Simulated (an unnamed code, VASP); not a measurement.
# One calculation of SiC2, two programs

INCAR

```
SYSTEM = SiC2
ALGO     = Normal         ! electronic algorithm
EDIFF    = 1E-7           ! SCF threshold, eV
EDIFFG   = -0.04          ! ionic threshold
ENCUT    = 600            ! plane-wave cutoff, eV
GGA      = PE             ! functional
IBRION   = 2              ! ionic algorithm
ISIF     = 3              ! what is computed and relaxed
ISMEAR   = 0              ! smearing method
LASPH    = .TRUE.         ! aspherical terms in the spheres
LCHARG   = .FALSE.        ! write CHGCAR
LREAL    = .FALSE.        ! projectors in reciprocal space
LWAVE    = .FALSE.        ! write WAVECAR
NELM     = 80             ! most SCF steps
NSW      = 90             ! ionic steps
PREC     = Accurate       ! precision mode
SIGMA    = 0.1            ! smearing width, eV
```

File KPOINTS:

```
k-points
0
G
  6 6 2
  0 0 0
```

POSCAR

```
SiC2
1.0
    2.6634302900      0.0000000000      0.0000000000
   -1.3317151400      2.3065982900      0.0000000000
    0.0000000000      0.0000000000     13.2903114600
Si C
2 4
Direct
    0.3333333300      0.6666666700      0.7500000000
    0.6666666700      0.3333333300      0.2500000000
    0.3333333300      0.6666666700      0.0833333300
    0.3333333300      0.6666666700      0.4166666700
    0.6666666700      0.3333333300      0.5833333300
    0.6666666700      0.3333333300      0.9166666700
```

Input for the unnamed code:

```yaml
crystal:
  lattice:
    - [2.66343029, 0.0, 0.0]
    - [-1.33171514, 2.30659829, 0.0]
    - [0.0, 0.0, 13.29031146]
  atoms:
    - { symbol: Si, position: [0.33333333, 0.66666667, 0.75] }
    - { symbol: Si, position: [0.66666667, 0.33333333, 0.25] }
    - { symbol: C, position: [0.33333333, 0.66666667, 0.08333333] }
    - { symbol: C, position: [0.33333333, 0.66666667, 0.41666667] }
    - { symbol: C, position: [0.66666667, 0.33333333, 0.58333333] }
    - { symbol: C, position: [0.66666667, 0.33333333, 0.91666667] }
basis:
  ecutwfc: 420
kpoints:
  mp_grid: { grid: [6, 6, 2] }
hamiltonian:
  xc: pbe
scf:
  occupations: { method: gaussian, width: 0.1 }
  lower_state_search: "off"
output:
  forces: true
  stress: true
  eigenvalues: true
relax:
  adjacent_minimum: "off"
  f_tol: 0.04
  max_steps: 70
  cell: { stress_tol: 0.4 }
```

Alike in both runs: task relaxation of cell and atoms; functional PBE; k mesh 6 × 6 × 2; occupations gaussian, width 0.1 eV; no spin polarisation.

|  | VASP | unnamed code |
| --- | --- | --- |
| version | VASP 6.6.1 | unnamed code |
| potentials or method | VASP PAW PBE potentials, release 64 (Si, C) | scalar-relativistic, plane waves, PAW |
| plane-wave cutoff (eV) | 600 | 420 |
| valence electrons in the cell | 24 | 24 |

The unnamed code gave:

* gap on the k mesh at the Fermi level, each at its own relaxed structure (eV): none
* relaxed volume (Å³/atom): 8.44
* relaxed cell length with the largest relative difference (Å): 8.918
* energy change over the relaxation (meV/atom): -3270

**Question.** What did VASP give for the same quantities?

**Answer.** gap on the k mesh at the Fermi level, each at its own relaxed structure (eV): none; relaxed volume (Å³/atom): 8.44; relaxed cell length with the largest relative difference (Å): 8.927; energy change over the relaxation (meV/atom): -3271.

A gap of «none» marks a metal or a gap that the smearing closes.

Caveats: the k mesh is coarse (spacing up to 0.45 Å⁻¹), so the values aren't converged; the volume moved by over 15 % (VASP).

How long it took:

- unnamed code: 17 s of wall time on 1 thread of an Intel Xeon 6975P-C (Granite Rapids), started by `dft run input.yaml --threads 1 --pin off --max-ram 2560MiB --backend cpu --events-out ev --progress --plain --runs-dir out`.

Each time is that of a single run on a host shared with other jobs, which can slow it. The unnamed code's time covers its whole relaxation, of 21 steps. The unnamed code was a development build.
